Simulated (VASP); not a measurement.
Wanted: the native input for a VASP 6.6.1 run.

```yaml
Task: relaxation of the atoms
Functional: PBE
Dispersion: D3(BJ)
Potentials_or_basis: VASP PAW PBE potentials, release 64 (Sr_sv, O)
Cutoff: 520 eV
k_mesh: 7 × 5 × 1
Occupations: gaussian, width 0.03 eV
Spin: no spin polarisation
Dipole_correction: yes
Further_INCAR_settings: ALGO = Fast; EDIFF = 1e-06; IBRION = 2; EDIFFG = -0.01; NSW = 90
```

The structure of SrO lies in POSCAR:

```
SrO
1.0
    3.6475679200      0.0000000000      0.0000000000
    0.0000000000      5.1584400000      0.0000000000
    0.0000000000      0.0000000000     26.7664854000
Sr O
8 8
Direct
    0.0000000000      0.0000000000      0.2615210700
    0.5000000000      0.5000000000      0.3296568400
    1.0000000000      0.0000000000      0.3977963600
    0.5000000000      0.5000000000      0.4659321200
    1.0000000000      0.0000000000      0.5340678800
    0.5000000000      0.5000000000      0.6022036400
    1.0000000000      0.0000000000      0.6703431600
    0.5000000000      0.5000000000      0.7384789300
    0.0000000000      0.5000000000      0.2615210700
    0.5000000000      0.0000000000      0.3296568400
    0.0000000000      0.5000000000      0.3977963600
    0.5000000000      0.0000000000      0.4659321200
    1.0000000000      0.5000000000      0.5340678800
    0.5000000000      0.0000000000      0.6022036400
    1.0000000000      0.5000000000      0.6703431600
    0.5000000000      0.0000000000      0.7384789300
```

The cell was built by a generator and needn't be a form met in nature.

The input as run:

INCAR

```
SYSTEM = SrO
  PREC = Accurate
  ENCUT = 520
  EDIFF = 1E-6
  ISMEAR = 0
  SIGMA = 0.03
  LREAL = .False.
  LASPH = .True.
  NELM = 120
  ALGO = Fast
  ISIF = 2
  LWAVE = .False.
  LCHARG = .False.
  LDIPOL = .True.
  IDIPOL = 3
  DIPOL = 0.5 0.5 0.500
  GGA = PE
  IVDW = 12
  IBRION = 2
  NSW = 90
  EDIFFG = -0.01
  KPAR = 4
```

KPOINTS

```
Automatic mesh
0
Gamma
  7 5 1
  0 0 0
```

Potentials or basis: VASP PAW PBE potentials, release 64 (Sr_sv, O).

Launch:

```sh
$ cat potpaw_PBE.64/Sr_sv/POTCAR potpaw_PBE.64/O/POTCAR > POTCAR
$ mpirun -np 4 vasp_std > vasp.out
```

It gave:

The energy gained by relaxing is 24.3 meV/atom and the ionic steps are 22. The largest force after relaxing is 0.007 eV/Å and the band gap on the k mesh is 1.81 eV, direct. The dispersion energy per atom is -0.200 eV.

Run time: 32 min on 4 MPI ranks on AMD EPYC 9R14 (Zen 4) (shared host), peak memory 0.78 GiB a rank.
